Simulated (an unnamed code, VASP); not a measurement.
# Cu (graphene on Cu(111)): VASP beside the unnamed code

Aim: how closely do two programs agree when they are given the same cell, functional and k mesh? The cell is taken from a series of runs on this material, whose earlier steps may have relaxed, scaled, displaced or heated it; both programs get it as it stands.

Program: the unnamed code. Level of theory: plane waves, with VASP 6.6.1 beside it; PBE with D3(BJ). Results are calculated unless marked as measured.

**1. The structure**

The cell holds 32 atoms: 32 Cu. Cell: a = 8.895 Å, b = 4.934 Å, c = 24.546 Å, α = 90.0°, β = 90.0°, γ = 73.9°. 1 layer(s) of graphene at its own lattice constant on a slab of Cu(111) strained in the plane by up to 4.0 % to a common cell of 42 A^2; gaps of 3.25 A as starting values, lowest layers held; (so at first; earlier steps may have moved the atoms), displaced by a Gaussian of 0.01 A. Lattice constants are starting values near those of PBE. Vacuum lies along c.

**2. The unnamed code: single point, PBE with D3(BJ)**

The unnamed code runs on its default PAW (the set named soft_2) files.

With cell and atoms fixed, the geometry can't cause a difference; cores, projectors, grids and the points listed under the comparison can.

The input, input.yaml:

```yaml
crystal:
  lattice:
    - [8.89489, 0.0, 0.0]
    - [1.36845, 4.74043, 0.0]
    - [0.0, 0.0, 24.546]
  atoms:
    - { symbol: Cu, position: [0.66869, 0.66538, 0.30533] }
    - { symbol: Cu, position: [0.74851, 0.87683, 0.39011] }
    - { symbol: Cu, position: [0.83493, 0.58335, 0.47545] }
    - { symbol: Cu, position: [0.66878, 0.66574, 0.56089] }
    - { symbol: Cu, position: [0.41643, 0.54086, 0.30601] }
    - { symbol: Cu, position: [0.49882, 0.74964, 0.39069] }
    - { symbol: Cu, position: [0.58484, 0.45778, 0.47563] }
    - { symbol: Cu, position: [0.41879, 0.54073, 0.56107] }
    - { symbol: Cu, position: [0.6679, 0.16522, 0.3055] }
    - { symbol: Cu, position: [0.74903, 0.37443, 0.39126] }
    - { symbol: Cu, position: [0.83495, 0.08264, 0.47565] }
    - { symbol: Cu, position: [0.66873, 0.16574, 0.56096] }
    - { symbol: Cu, position: [0.16533, 0.41716, 0.30622] }
    - { symbol: Cu, position: [0.2509, 0.6246, 0.39069] }
    - { symbol: Cu, position: [0.33514, 0.33269, 0.47566] }
    - { symbol: Cu, position: [0.16886, 0.41584, 0.56121] }
    - { symbol: Cu, position: [0.4166, 0.04297, 0.30567] }
    - { symbol: Cu, position: [0.49997, 0.24759, 0.39091] }
    - { symbol: Cu, position: [0.58517, 0.95744, 0.47546] }
    - { symbol: Cu, position: [0.41885, 0.04074, 0.56099] }
    - { symbol: Cu, position: [0.91541, 0.29431, 0.30576] }
    - { symbol: Cu, position: [0.99951, 0.50103, 0.39102] }
    - { symbol: Cu, position: [0.08485, 0.20836, 0.47608] }
    - { symbol: Cu, position: [0.91863, 0.29095, 0.56109] }
    - { symbol: Cu, position: [0.16656, 0.91851, 0.30568] }
    - { symbol: Cu, position: [0.24783, 0.12435, 0.39139] }
    - { symbol: Cu, position: [0.33512, 0.83277, 0.47575] }
    - { symbol: Cu, position: [0.16881, 0.91579, 0.56122] }
    - { symbol: Cu, position: [0.91685, 0.79192, 0.30528] }
    - { symbol: Cu, position: [0.00038, 0.00026, 0.39151] }
    - { symbol: Cu, position: [0.08545, 0.70771, 0.47576] }
    - { symbol: Cu, position: [0.91878, 0.79075, 0.56098] }
kpoints:
  mp_grid: { grid: [2, 4, 1] }
hamiltonian:
  xc: pbe
  dispersion: d3bj
scf:
  occupations: { method: fermi_dirac, width: 0.1 }
output:
  forces: true
  eigenvalues: true
  write_density: true
  write_potential: true
  volumetric_format: npy
```

Started as:

```bash
dft run input.yaml --threads 5 --pin off --max-ram 76800MiB --backend cuda --events-out ev --progress --plain --runs-dir out
```

Numbers of over 12 decimals in the logs are rounded to 6 here.

Output:

```text
Engine: dft, x86_64-unknown-linux-gnu
Pseudopotentials: kind: paw
Pseudopotential: Cu, paw, valence charge 19, recommended cutoff 420 eV (normal), Cu.paw
Functional definition: PBE
  parameter kappa = 0.804
  parameter beta = 0.066725
  exchange = pbe_x(kappa = kappa, mu = beta*pi^2/3)
  correlation = pbe_c(beta = beta)
concurrent solve slots: 3 of 5 are kept, ahead of what memory takes: no pass of the eigensolver takes more rounds on 3
device memory: the entry about to start is reckoned to put 12.7 GiB on a device that reports 78.6 GiB free
GPU FFT provider: cuFFT
GPU libraries: cuBLAS 13.8.2, cuFFT 12.4.0, cuSOLVER 12.3.4
Crystal: 32 atoms, lattice volume = 1034.997 Å³
Basis set: ecut = 420 eV, 20191 PW (Γ), exchange–correlation on 120×72×360 points (8 copies of the dense FFT grid, shifted against one another)
Bands: 365, of which v1, the nominal top of the filled ones, is band 304 counted from 1 (303 counted from 0)
Symmetry: 1 space group operations
Space group: P1 (ITA 1), of the structure as read, at distance tolerance 1.0e-4 Å
k-points: 6 of 8 (time reversal used)
Non-local potential: Cu, projectors of the file, l = 0: 3, l = 1: 2, l = 2: 3, l = 3: 1
PAW form: soft (Blöchl's): semilocal exchange-correlation on the pseudo side does not see the compensation charge
PAW one-centre angular grid: Cu, 590 points (default); XC on 64 Gauss nodes
Initial density: superposition of atomic densities (neutral atoms: chi_scale 0, normalization atom), corrected by the library's trained network
Initial wavefunctions: pseudopotential atomic-orbital guess
GPU buffer pool allocated for 388800 grid points (all kernels)
GPU transforms: local potential and band sums: pruned to the plane-wave sphere, on 60×36×180
Functional: x = pbe(κ = 0.804, μ = 0.219515), c = pbe(β = 0.066725)
SCF iter   1: F=—  HF=-212012.369307 eV  |F-HF|=—  |Δ(HF+E_count)|=         —  Δρ=2.17e-3  dr2=4.41e-1  ethr=1.77e-3  ⟨swp⟩=7.0  Hψ=8649  notcnv=0  defer=182
preconditioner: auto → LDOS  [metal: Δε(μ)=0.072 eV  Ē_g=8.596 eV  σ=0.100 eV  W_gap=0.18  n_scr=268 (ndim 8)  ℏωp=21.7 eV  f_vac=0.616  D(μ)=11.60/eV (n_scr^D=48)  β→1.0]
SCF iter   2: F=—  HF=-212012.419654 eV  |F-HF|=—  |Δ(HF+E_count)|=   5.03e-2  Δρ=3.32e-3  dr2=1.69e-1  ethr=7.25e-5  ⟨swp⟩=2.2  Hψ=3674  notcnv=0  defer=246
SCF iter   3: F=—  HF=-212012.396625 eV  |F-HF|=—  |Δ(HF+E_count)|=   2.30e-2  Δρ=1.13e-3  dr2=8.77e-3  ethr=2.78e-5  ⟨swp⟩=2.0  Hψ=3084  notcnv=0  defer=246
SCF iter   4: F=—  HF=-212012.403427 eV  |F-HF|=—  |Δ(HF+E_count)|=   6.80e-3  Δρ=1.11e-3  dr2=1.19e-2  ethr=1.44e-6  ⟨swp⟩=3.0  Hψ=4055  notcnv=0  defer=246
SCF iter   5: F=—  HF=-212012.406540 eV  |F-HF|=—  |Δ(HF+E_count)|=   3.11e-3  Δρ=8.57e-5  dr2=1.39e-4  ethr=1.44e-6  ⟨swp⟩=2.0  Hψ=2977  notcnv=0  defer=246
SCF iter   6: F=—  HF=-212012.388623 eV  |F-HF|=—  |Δ(HF+E_count)|=   1.79e-2  Δρ=5.43e-5  dr2=2.26e-5  ethr=2.29e-8  ⟨swp⟩=2.7  Hψ=3039  notcnv=0  defer=246
SCF iter   7: F=—  HF=-212012.395402 eV  |F-HF|=—  |Δ(HF+E_count)|=   6.78e-3  Δρ=6.87e-5  dr2=2.83e-5  ethr=3.71e-9  ⟨swp⟩=3.5  Hψ=4743  notcnv=0  defer=246
SCF iter   8: F=—  HF=-212012.395403 eV  |F-HF|=—  |Δ(HF+E_count)|=   7.86e-7  Δρ=1.53e-5  dr2=1.56e-6  ethr=3.71e-9  ⟨swp⟩=2.3  Hψ=2947  notcnv=0  defer=246
SCF iter   9: F=—  HF=-212012.395404 eV  |F-HF|=—  |Δ(HF+E_count)|=   1.86e-6  Δρ=8.15e-6  dr2=4.47e-7  ethr=2.57e-10  ⟨swp⟩=2.2  Hψ=2966  notcnv=0  defer=246
SCF iter  10: F=-212012.395404 eV  HF=-212012.395404 eV  |F-HF|=1.08e-7  |Δ(HF+E_count)|=   4.76e-8  Δρ=2.13e-6  dr2=4.46e-8  ethr=1.64e-11  ⟨swp⟩=26.3  Hψ=26305  notcnv=0
SCF 1 converged in 10 iterations: F = -212012.395404 eV  dr2 = 4.46e-8
  greatest PAW one-centre occupation: 1.000 electrons in one spin orbital (limit 2), on the Cu atom at site 16 (counted from 0), in its partial waves of l = 0
[...]
k-point 2: bands = [... 300 lower, 2.2101, 2.2123, 2.5955, 2.5989, 3.5578, 3.5664, 3.8242, 3.8277, ... 57 higher]
  k-point 5: bands = [... 300 lower, 2.2120, 2.2127, 2.5975, 2.5999, 3.5620, 3.5642, 3.8217, 3.8280, ... 57 higher]
```

Run time: 4.2 s. Hardware: 1 × NVIDIA H100 80GB HBM3 with 5 threads of AMD EPYC 7R13 (Zen 3), shared host; peak memory 1.3 GiB.

The column dr2 measures how far the density is from self-consistency, as an energy; F and HF (Harris–Foulkes) agree once it is small.

**3. VASP: single point, PBE with D3(BJ)**

The same cell, functional, mesh and smearing now go to VASP, with its own data sets.

Lines of VASP's logs that name or quote its potential files are left out.

The input, INCAR:

```
SYSTEM = Cu
PREC = Accurate
ENCUT = 520
EDIFF = 1E-06
NELM = 120
ISMEAR = -1
SIGMA = 0.1
LREAL = Auto
ALGO = Normal
GGA = PE
IVDW = 12
NBANDS = 204
LASPH = .TRUE.
LORBIT = 11
LWAVE = .FALSE.
LCHARG = .FALSE.
ISIF = 2
GGA_COMPAT = .FALSE.
KPAR = 4
```

The input, POSCAR:

```
Cu
1.0
    8.8948900000      0.0000000000      0.0000000000
    1.3684500000      4.7404300000      0.0000000000
    0.0000000000      0.0000000000     24.5460000000
Cu
32
Direct
    0.6686900000      0.6653800000      0.3053300000
    0.7485100000      0.8768300000      0.3901100000
    0.8349300000      0.5833500000      0.4754500000
    0.6687800000      0.6657400000      0.5608900000
    0.4164300000      0.5408600000      0.3060100000
    0.4988200000      0.7496400000      0.3906900000
    0.5848400000      0.4577800000      0.4756300000
    0.4187900000      0.5407300000      0.5610700000
    0.6679000000      0.1652200000      0.3055000000
    0.7490300000      0.3744300000      0.3912600000
    0.8349500000      0.0826400000      0.4756500000
    0.6687300000      0.1657400000      0.5609600000
    0.1653300000      0.4171600000      0.3062200000
    0.2509000000      0.6246000000      0.3906900000
    0.3351400000      0.3326900000      0.4756600000
    0.1688600000      0.4158400000      0.5612100000
    0.4166000000      0.0429700000      0.3056700000
    0.4999700000      0.2475900000      0.3909100000
    0.5851700000      0.9574400000      0.4754600000
    0.4188500000      0.0407400000      0.5609900000
    0.9154100000      0.2943100000      0.3057600000
    0.9995100000      0.5010300000      0.3910200000
    0.0848500000      0.2083600000      0.4760800000
    0.9186300000      0.2909500000      0.5610900000
    0.1665600000      0.9185100000      0.3056800000
    0.2478300000      0.1243500000      0.3913900000
    0.3351200000      0.8327700000      0.4757500000
    0.1688100000      0.9157900000      0.5612200000
    0.9168500000      0.7919200000      0.3052800000
    0.0003800000      0.0002600000      0.3915100000
    0.0854500000      0.7077100000      0.4757600000
    0.9187800000      0.7907500000      0.5609800000
```

The input, KPOINTS:

```
Automatic mesh
0
Gamma
2 4 1
0 0 0
```

PAW data sets: Cu (PBE family, release 64).

Started as:

```bash
mpirun -np 4 vasp_std
```

Output:

```text
[banner, memory and clock lines left out]
running    4 mpi-ranks, on    1 nodes
[...]
LDA part: xc-table for (Slater+PW92), standard interpolation
|                                                                             |
|           W    W    AA    RRRRR   N    N  II  N    N   GGGG   !!!           |
|           W    W   A  A   R    R  NN   N  II  NN   N  G    G  !!!           |
|           W    W  A    A  R    R  N N  N  II  N N  N  G       !!!           |
|           W WW W  AAAAAA  RRRRR   N  N N  II  N  N N  G  GGG   !            |
|           WW  WW  A    A  R   R   N   NN  II  N   NN  G    G                |
|           W    W  A    A  R    R  N    N  II  N    N   GGGG   !!!           |
|                                                                             |
|     Your reciprocal lattice and k-lattice belong to different lattice       |
|     classes:                                                                |
|                                                                             |
|        The reciprocal lattice is base centered orthorhombic,                |
|        whereas your k-lattice is simple monoclinic.                         |
|                                                                             |
|     Results are often still useful ...                                      |
|                                                                             |

 POSCAR, INCAR and KPOINTS ok, starting setup
[...]
entering main loop
       N       E                     dE             d eps       ncg     rms          rms(c)
DAV:   1     0.344675295501E+04    0.34468E+04   -0.15093E+05  2448   0.219E+03
DAV:   2     0.372231397871E+03   -0.30745E+04   -0.29848E+04  2448   0.488E+02
DAV:   3    -0.107162805685E+03   -0.47939E+03   -0.44880E+03  2460   0.239E+02
DAV:   4    -0.137671509358E+03   -0.30509E+02   -0.29071E+02  2648   0.804E+01
[...]
DAV:  33    -0.111424229443E+03   -0.13747E-05   -0.42245E-08  1404   0.174E-03    0.304E-04
DAV:  34    -0.111424230815E+03   -0.13724E-05   -0.69539E-08  1392   0.148E-03    0.295E-04
DAV:  35    -0.111424231224E+03   -0.40877E-06   -0.16359E-08  1364   0.785E-04
   1 F= -.12619066E+03 E0= -.12601253E+03  d E =-.356267E+00
```

OUTCAR, selected parts (step 3):

```text
 Edisp (eV)  -14.76643

  Total      11.13102    11.45672     1.75229     1.01488     0.02042     0.18845
  in kB      17.23084    17.73503     2.71255     1.57103     0.03162     0.29172
  external pressure =       12.56 kB  Pullay stress =        0.00 kB

 POSITION                                       TOTAL-FORCE (eV/Angst)
 -----------------------------------------------------------------------------------
      6.85846      3.15419      7.49463        -0.202544      0.047641     -0.041306
      7.85781      4.15655      9.57564         0.087345     -0.126631      0.153153
      8.22490      2.76533     11.67040         0.002979      0.000264     -0.025360
      6.85976      3.15589     13.76761         0.001301      0.001957      0.047192
      4.44424      2.56391      7.51132         0.058288      0.043029     -0.114297
      5.46279      3.55362      9.58988         0.066378     -0.020534      0.051180
      5.82854      2.17007     11.67481         0.001907      0.000672     -0.025653
      4.46505      2.56329     13.77202         0.001961      0.000503      0.046403
      6.16699      0.78321      7.49880        -0.090420      0.080425     -0.080413
      7.17493      1.77496      9.60387         0.052497      0.058305     -0.015472
      7.53988      0.39175     11.67530         0.000951      0.000704     -0.026965
      6.17509      0.78568     13.76932         0.000524     -0.001725      0.046234
      2.04145      1.97752      7.51648         0.080254      0.016878     -0.099616
      3.08646      2.96087      9.58988        -0.114163     -0.042072      0.100452
[...]
-----------------------------------------------------------------------------------
    total drift:                               -0.001743     -0.004101      0.011808

  FREE ENERGIE OF THE ION-ELECTRON SYSTEM (eV)
  ---------------------------------------------------
  free  energy   TOTEN  =      -126.1906642199 eV

  energy  without entropy=     -125.8343976762  energy(sigma->0) =     -126.01253095

[... 3 further parts left out ...]
[key lines of the parts left out:]
E-fermi :  -0.2616
```

Dispersion corrections of this kind ignore metallic screening and tend to overbind metals.

**4. Comparison**

Known differences besides the potentials themselves: the data sets hold 608 valence electrons in the unnamed code (on its default PAW (the set named soft_2) files) and 352 in VASP; the cutoff is 420 eV in the unnamed code and 520 eV in VASP (PREC = Accurate, projectors in real space). Total energies have different zeros and are not compared.

Forces on 9 of the 32 atoms, those with the largest forces and the largest differences (eV/Å; atoms numbered as in POSCAR):

```
atom        unnamed x, y, z           VASP x, y, z
 Cu1  -0.202, 0.047, -0.026  -0.203, 0.048, -0.041
 Cu2   0.088, -0.127, 0.157   0.087, -0.127, 0.153
 Cu4    0.001, 0.002, 0.030    0.001, 0.002, 0.047
 Cu5   0.058, 0.042, -0.097   0.058, 0.043, -0.114
 Cu9  -0.090, 0.080, -0.065  -0.090, 0.080, -0.080
Cu12   0.001, -0.002, 0.029   0.001, -0.002, 0.046
Cu14  -0.113, -0.043, 0.103  -0.114, -0.042, 0.100
Cu21  0.074, -0.132, -0.016  0.074, -0.133, -0.032
Cu26   0.165, 0.048, -0.004   0.164, 0.048, -0.005
```

The forces differ by 6.7 meV/Å r.m.s., which is 11.7 % of the r.m.s. force of 0.057 eV/Å (both taken over all components). Where the cell holds vacuum, a pressure given here is an average over it and none of the material.

**5. Summary of results**

| Item | Value |
| --- | --- |
| r.m.s. force difference (single point, PBE with D3(BJ)) | 6.7 meV/Å |

The r.m.s. force difference is 6.7 meV/Å (single point, PBE with D3(BJ)), within the 12 meV/Å picked in this series as the mark of a large difference. The data sets hold unlike numbers of valence electrons (608 in the unnamed code and 352 in VASP), so part of the differences may come from the potentials. How closely two codes agree says nothing of how well the functional describes the real material.

[Lines on the potential files, build, host, timing and source positions are cut from VASP's logs without a mark.]

[Logs are printed without paths, hosts, clocks, repeated set-up lines and the standing remarks that a program may print on its own settings, such as how far it seeks lower states.]

[Hosts, paths, dates, database ids (printed as entryN), source tags and the programs' standing remarks are cut or masked in the printed files.]

[VASP runs that did not converge can be left out without a line of their own.]
